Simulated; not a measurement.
input.yaml

```yaml
crystal:
  lattice:
    - [0.0, 2.843382329, 2.843382329]
    - [2.843382329, 0.0, 2.843382329]
    - [2.843382329, 2.843382329, 0.0]
  atoms:
    - { symbol: Zn, position: [0.125, 0.125, 0.125] }
    - { symbol: Zn, position: [0.875, 0.875, 0.875] }
hamiltonian:
  xc: r2scan
  pseudopotentials:
    kind: paw
    paw:
      Zn: "pseudopotentials/Zn.paw"
basis:
  ecutwfc: 500
  fft_grid_basis: typed
kpoints:
  mp_grid: { grid: [11, 11, 11], shift: [0, 0, 0] }
magnetization:
  spin_polarized: false
scf:
  occupations: { method: fermi_dirac, width: 0.1 }
  lower_state_search: "off"
output:
  stress: true
```

Output

```
Engine: dft, x86_64-unknown-linux-gnu
Pseudopotentials: kind: paw
Pseudopotential: Zn, paw, valence charge 12, recommended cutoff 500 eV (meta_gga) 
Functional definition: r2SCAN
  parameter k0 = 0.174
  parameter k1 = 0.065
  parameter a1 = 4.9479
  exchange = r2scan_x(k0 = k0, k1 = k1, a1 = a1)
  correlation = r2scan_c
Crystal: 2 atoms, lattice volume = 45.976 Å³
Basis set: ecut = 500 eV, 1211 PW (Γ), exchange–correlation on 120×120×120 points (64 copies of the dense FFT grid, shifted against one another)
Bands: 16, of which v1, the nominal top of the filled ones, is band 12 counted from 1 (11 counted from 0)
Symmetry: 48 space group operations
Space group: Fd-3m (ITA 227), of the structure as read, at distance tolerance 3.6e-5 Å
k-points: 56 of 1331
Non-local potential: Zn, projectors of the file, l = 0: 2, l = 1: 2, l = 2: 3, l = 3: 1
PAW form: soft (Blöchl's): semilocal exchange-correlation on the pseudo side does not see the compensation charge
PAW frozen core: Zn, regenerated for the run's functional (the file was generated under x = pbe(κ = 0.804, μ = 0.2195149727645171), c = pbe(β = 0.06672455060314922))
PAW one-centre angular grid: Zn, 590 points (default); XC on 261 of its mesh's 2673 points in the sphere
Initial density: superposition of atomic densities (neutral atoms: chi_scale 0, normalization atom), corrected by the library's trained network
Initial wavefunctions: pseudopotential atomic-orbital guess
Functional: x = r2scan, c = r2scan; τ floored in thin density (d = 2e-4 eV/Å³)
SCF iter   1: F=-6650.158346 eV  HF=-6650.244840 eV  |F-HF|=8.65e-2  |Δ(HF+E_count)|=         —  Δρ=1.82e-2  dr2=7.97e-2  dr2_τ=9.56e-4  ethr=1.77e-3  ⟨swp⟩=5.4  Hψ=4975  notcnv=0
SCF iter   2: F=-6650.216879 eV  HF=-6650.227619 eV  |F-HF|=1.07e-2  |Δ(HF+E_count)|=   1.72e-2  Δρ=1.23e-3  dr2=2.89e-4  dr2_τ=3.53e-4  ethr=3.32e-4  ⟨swp⟩=2.1  Hψ=2468  notcnv=0  defer=5
SCF iter   3: F=-6650.222068 eV  HF=-6650.223869 eV  |F-HF|=1.80e-3  |Δ(HF+E_count)|=   3.75e-3  Δρ=2.83e-3  dr2=2.61e-3  dr2_τ=4.16e-6  ethr=1.20e-6  ⟨swp⟩=3.3  Hψ=2344  notcnv=0  defer=5
SCF iter   4: F=-6650.222736 eV  HF=-6650.222818 eV  |F-HF|=8.26e-5  |Δ(HF+E_count)|=   1.05e-3  Δρ=5.36e-4  dr2=1.81e-4  dr2_τ=4.71e-7  ethr=1.20e-6  ⟨swp⟩=2.0  Hψ=1785  notcnv=0  defer=5
SCF iter   5: F=-6650.222821 eV  HF=-6650.222820 eV  |F-HF|=1.10e-6  |Δ(HF+E_count)|=   1.93e-6  Δρ=1.49e-4  dr2=1.56e-5  dr2_τ=6.70e-8  ethr=7.55e-7  ⟨swp⟩=2.0  Hψ=1677  notcnv=0  defer=5
SCF iter   6: F=-6650.222825 eV  HF=-6650.222824 eV  |F-HF|=5.11e-7  |Δ(HF+E_count)|=   4.00e-6  Δρ=5.80e-5  dr2=2.89e-6  dr2_τ=1.05e-8  ethr=6.51e-8  ⟨swp⟩=2.3  Hψ=1592  notcnv=0  defer=5
SCF iter   7: F=-6650.222825 eV  HF=-6650.222825 eV  |F-HF|=6.78e-9  |Δ(HF+E_count)|=   6.91e-7  Δρ=1.54e-5  dr2=5.10e-8  dr2_τ=6.41e-10  ethr=4.17e-10  ⟨swp⟩=3.3  Hψ=4148  notcnv=0
SCF 1 converged in 7 iterations: F = -6650.222825 eV  dr2 = 5.10e-8
SCF converged after 7 iterations
Free energy (F): -6650.222825 eV
Harris-Foulkes:  -6650.222825 eV  (|F-HF|=6.78e-9)
Internal energy: -6650.196696 eV  (E = F + TS)
E sigma→0 (E₀):  -6650.209760 eV
Entropy (-TS):   -0.026129 eV (-13.064 meV/atom)
Fermi energy:    5.675742 eV
--- Per-component energies (eV) ---
  E_band       = -28.889131
  E_kinetic    = 259.121549
  E_local      = -3857.516415  (includes V_loc(G=0)·N_el)
  E_nonlocal   = 1226.438467
  E_hartree    = 1624.161201
  E_xc         = -247.199362
  E_vxc        = -106.851587  (∫ρ·V_xc dr)
  E_paw        = -3690.663820  (= ΣΔE_a)
  E_vpaw       = -804.911615  (= ΣTr[D̂ρ^β])
  E_aug_tail   = -0.000110  (compensation charges beyond the density's cutoff)
  E_vtau       = 6.521337  (kinetic-family band-sum trace: ∫τ·v_τ [+ j·A + Jᵃ·Aᵃ] dr)
  E_ewald      = -1964.172969
  E_core_change = -0.365237  (= ΣΔE_core)
  E_smearing   = -0.026129  (= −TS)
  E_closure    = -0.000000  (closes the sum)
  Σ components = -6650.222825   (vs F -6650.222825, Δ=0.00e0)
--- Stress (GPa, compression-positive) ---
        0.002958       0.000000       0.000000
       -0.000000       0.002958       0.000000
        0.000000      -0.000000       0.002958
  P = ⅓ Tr σ = 0.0030 GPa (0.030 kbar)
```

Launched by

```sh
dft run input.yaml --threads 1 --pin off --max-ram 3584MiB --backend cpu --events-out ev --progress --plain --runs-dir out
```

On 1 thread of Intel(R) Xeon(R) Platinum 8259CL CPU @ 2.50GHz (Skylake/Cascade Lake) (shared host) this took about 7.5 s of wall time and 7.5 s of CPU time.
